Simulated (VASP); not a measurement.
# GaN: convergence, band structure

GaN, F-43m (no. 216), 2 atoms in the cell. PBE, spin-orbit coupling; PAW potentials Ga_d, N (PBE set). VASP 6.6.1.

Wanted: band energies at the path's corners within 0.02 eV; gap on the path within 0.01 eV.

What the run is for: bands; Route: KPOINTS_OPT.

Caution: the series after EDIFF ran at its loose choice, so their scatter is partly unfinished convergence.

Band energies at the path's corners: the four highest filled and four next bands alone, counted from the valence top.

POSCAR:
```
GaN
1.0
    0.0000000000      2.2535006075      2.2535006075
    2.2535006075      0.0000000000      2.2535006075
    2.2535006075      2.2535006075      0.0000000000
Ga N
1 1
Direct
    0.0000000000      0.0000000000      0.0000000000
    0.2500000000      0.2500000000      0.2500000000
```

The series start from Plane-wave cutoff (eV): 460; k-point mesh: 7 × 7 × 7; k points a path segment: 12; Electronic threshold (eV): 1e-6; Precision mode (PREC): Accurate; Bands in all (NBANDS): 42. Each series keeps the choices made before it, and each single choice may use up half of a tolerance.

## Plane-wave cutoff (eV)

| Plane-wave cutoff (eV) | Band energies at the path's corners, largest deviation (eV) | Gap on the path (eV) | Time (s) |
|---|---|---|---|
| 320 | 0.086 | 1.659 | 203 |
| 400 | 0.013 | 1.708 | 187 |
| 460 | 0.005 | 1.721 | 218 |
| 520 | 0.001 | 1.720 | 320 |
| 640 (reference) | 0.000 | 1.721 | 410 |

Chosen: 460, the loosest value from which every tighter one stays within half of the tolerance.

## k-point mesh

| k-point mesh | Band energies at the path's corners, largest deviation (eV) | Gap on the path (eV) |
|---|---|---|
| 3 × 3 × 3 | 0.151 | 1.653 |
| 4 × 4 × 4 | 0.044 | 1.702 |
| 5 × 5 × 5 | 0.014 | 1.716 |
| 6 × 6 × 6 | 0.005 | 1.720 |
| 7 × 7 × 7 | 0.002 | 1.721 |
| 9 × 9 × 9 | 0.000 | 1.722 |
| 11 × 11 × 11 | 0.000 | 1.722 |
| 13 × 13 × 13 (reference) | 0.000 | 1.722 |

Chosen: 6 × 6 × 6.

## k points a path segment

| k points a path segment | Band energies at the path's corners, largest deviation (eV) | Gap on the path (eV) |
|---|---|---|
| 5 | 0.000 | 1.720 |
| 8 | 0.000 | 1.720 |
| 12 | 0.000 | 1.720 |
| 20 | 0.000 | 1.720 |
| 32 (reference) | 0.000 | 1.720 |

Chosen: 5.

## Electronic threshold (eV)

| Electronic threshold (eV) | Band energies at the path's corners, largest deviation (eV) | Gap on the path (eV) |
|---|---|---|
| 0.001 | 0.002 | 1.719 |
| 0.0001 | 0.002 | 1.719 |
| 1e-5 | 0.003 | 1.721 |
| 1e-6 | 0.000 | 1.720 |
| 1e-7 (reference) | 0.000 | 1.720 |

Chosen: 0.001.

## Precision mode (PREC)

| Precision mode (PREC) | Band energies at the path's corners, largest deviation (eV) | Gap on the path (eV) | Time (s) |
|---|---|---|---|
| SingleN | 0.002 | 1.721 | 78 |
| Normal | 0.000 | 1.719 | 76 |
| Accurate (reference) | 0.000 | 1.719 | 85 |

Chosen: SingleN.

## Bands in all (NBANDS)

| Bands in all (NBANDS) | Band energies at the path's corners, largest deviation (eV) | Gap on the path (eV) |
|---|---|---|
| 22 | 0.042 | 1.723 |
| 24 | 0.002 | 1.720 |
| 26 | 0.006 | 1.718 |
| 30 | 0.004 | 1.720 |
| 42 | 0.002 | 1.721 |
| 62 (reference) | 0.000 | 1.722 |

Chosen: 24.

All of these runs have EDIFF = 0.001, as chosen above, so part of the differences may be unfinished self-consistency or another electronic state.

## All choices together

| Input | Band energies at the path's corners, largest deviation (eV) | Gap on the path (eV) |
|---|---|---|
| the program's defaults (naive) | 0.026 | 1.702 |
| chosen settings | 0.004 | 1.720 |
| reference settings throughout | 0.000 | 1.722 |

The tolerance is met.

## The input

INCAR:
```
GGA      = PE             # functional
LSORBIT  = True           # spin-orbit coupling
MAGMOM   = 0 0 0 0 0 0    # initial moments
LORBIT   = 11             # projections on sites
ISMEAR   = 0              # smearing method
SIGMA    = 0.03           # smearing width, eV
LWAVE    = False          # write WAVECAR
LCHARG   = False          # write CHGCAR
NBANDS   = 24             # bands
PREC     = SingleN        # precision mode
LASPH    = True           # aspherical terms in the spheres
LREAL    = False          # projectors in reciprocal space
ALGO     = Normal         # electronic algorithm
EDIFF    = 0.001          # SCF threshold, eV
NELM     = 200            # most SCF steps
GGA_COMPAT= False        
ENCUT    = 460            # plane-wave cutoff, eV
EFERMI   = MIDGAP        
```

KPOINTS:
```
Automatic mesh
0
Gamma
  6 6 6
  0 0 0
```

KPOINTS_OPT:
```
path GXWKGLUWLK,UX
5
line-mode
reciprocal
 0.0000000000  0.0000000000  0.0000000000  G
 0.5000000000  0.0000000000  0.5000000000  X

 0.5000000000  0.0000000000  0.5000000000  X
 0.5000000000  0.2500000000  0.7500000000  W

 0.5000000000  0.2500000000  0.7500000000  W
 0.3750000000  0.3750000000  0.7500000000  K

 0.3750000000  0.3750000000  0.7500000000  K
 0.0000000000  0.0000000000  0.0000000000  G

 0.0000000000  0.0000000000  0.0000000000  G
 0.5000000000  0.5000000000  0.5000000000  L

 0.5000000000  0.5000000000  0.5000000000  L
 0.6250000000  0.2500000000  0.6250000000  U

 0.6250000000  0.2500000000  0.6250000000  U
 0.5000000000  0.2500000000  0.7500000000  W

 0.5000000000  0.2500000000  0.7500000000  W
 0.5000000000  0.5000000000  0.5000000000  L

 0.5000000000  0.5000000000  0.5000000000  L
 0.3750000000  0.3750000000  0.7500000000  K

 0.6250000000  0.2500000000  0.6250000000  U
 0.5000000000  0.0000000000  0.5000000000  X
```

Commands:
```
cat potpaw_PBE.64/Ga_d/POTCAR potpaw_PBE.64/N/POTCAR > POTCAR
mpirun -np 1 vasp_ncl > vasp.out
```

Limits: PBE gaps are mostly well below measured ones; 5 points a segment give these numbers, but are too few to draw the bands.

The chosen input took VASP 6.6.1 38 s on 1 core (Intel Xeon Platinum 8375C @ 2.90GHz (Ice Lake)), a shared host.

## An input that fails: spin-orbit coupling in the collinear program

What the run shows: ERROR: Noncollinear calculations require that VASP is compiled without the flag -DNGXhalf and-DNGZhalf. You probably tried to run a noncollinear calculation (LNONCOLLINEAR=T) with the executable vasp_std. Use vasp_ncl ….

Changes against the starting input:
```
- NELM = 200
+ NELM = 81
- vasp_ncl
+ vasp_std
```
